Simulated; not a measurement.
## A trial form of Sn2ClF3

All numbers below come from DFT PBE, scalar-relativistic, plane waves, PAW. Cutoff 420 eV, Gaussian smearing, Γ-centred meshes. Cell and atoms relax first on a coarse mesh and then on a finer one. In between, the cell is made exact in the group found at 0.06 Å. In metals the finer mesh still leaves noise of several meV/atom or more. The steps can't lower the symmetry of their start. No spin polarisation.

Recipe of this trial structure of Sn2ClF3: random cell by space group and Wyckoff sites (P6/mmm, No. 191). Lengths were set from tabulated atomic sizes, so they are only a guess.

```yaml
crystal:
  lattice:
    - [4.29935, 0.00000, 0.00000]
    - [-2.14967, 3.72335, 0.00000]
    - [0.00000, 0.00000, 8.67111]
  atoms:
    - { symbol: Sn, position: [0.33333, 0.66667, 0.00000] }
    - { symbol: Sn, position: [0.66667, 0.33333, 0.00000] }
    - { symbol: Cl, position: [0.00000, 0.00000, 0.50000] }
    - { symbol: F, position: [0.00000, 0.00000, 0.87419] }
    - { symbol: F, position: [0.00000, 0.00000, 0.12581] }
    - { symbol: F, position: [0.00000, 0.00000, 0.00000] }
```

Formation energies are uncorrected and refer to the elements' standard structures at the same level (Cl₂, F₂ as molecules). The references include grey tin.

Q: What does it relax into?

A: The symmetry stays P6/mmm (No. 191). The volume per atom grows by 33.3 %, from 23.1 to 30.8 Å³. The shortest distance goes from 1.09 Å (F–F) to 1.87 Å (Cl–F). The ratio c/a of the conventional cell changes by a factor of 0.89. The energy falls by about 4.9 eV/atom (the start's value is from the coarse mesh). The end is written in a standard setting, so origin, axes and order of atoms can differ from the start's. Conventional cell: a = 4.924 Å, c = 8.814 Å. Around Sn lie 3 F at 2.84 Å and 3 Sn at 2.84 Å; around Cl lie 2 F at 1.87 Å; F on a site of symmetry 6mm is surrounded by 1 Cl at 1.87 Å and 1 F at 2.54 Å; F on a site of symmetry 6/mmm is surrounded by 2 F at 2.54 Å and 6 Sn at 2.84 Å (long against covalent radii, as for large ions).

Space group P6/mmm (No. 191). a = 4.924 Å, b = 4.924 Å, c = 8.814 Å, α = 90.00°, β = 90.00°, γ = 120.00°
```tsv
atom	site	symmetry	x	y	z
Sn	2c	-6m2	0.3333	0.6667	0.0000
Cl	1b	6/mmm	0.0000	0.0000	0.5000
F	2e	6mm	0.0000	0.0000	0.7118
F	1a	6/mmm	0.0000	0.0000	0.0000
```

Q: How does it come out in energy, and is it a metal?

A:

- Formation energy: −0.57 eV/atom
- Gap on the 12×12×4 mesh of the 6-atom cell: 0 eV (a metal)

The last run used Gaussian smearing of 0.10 eV. Weakly bound directions are ill-defined at this level, which has no dispersion term. A structure relaxed within its symmetry needn't be a true minimum. Another cell of Sn2ClF3 relaxed alike, in R-3m, lies 1.29 eV/atom lower, so this cell isn't the stable form at this level.

Wall-clock times with 6 atoms in the input, where recorded: PBE single point, 5.6 s; PBE cell relaxation (3 runs), 54 s to 1.8 min each. They ran on one thread of Intel Xeon Platinum 8259CL (Skylake/Cascade Lake). Launch command: `dft run input.yaml --threads 1 --pin off --max-ram 2560MiB --backend cpu --events-out ev --progress --plain --runs-dir out`. The times give a sense of scale, and aren't a controlled comparison. The hosts were shared with other jobs. The program was a development build.
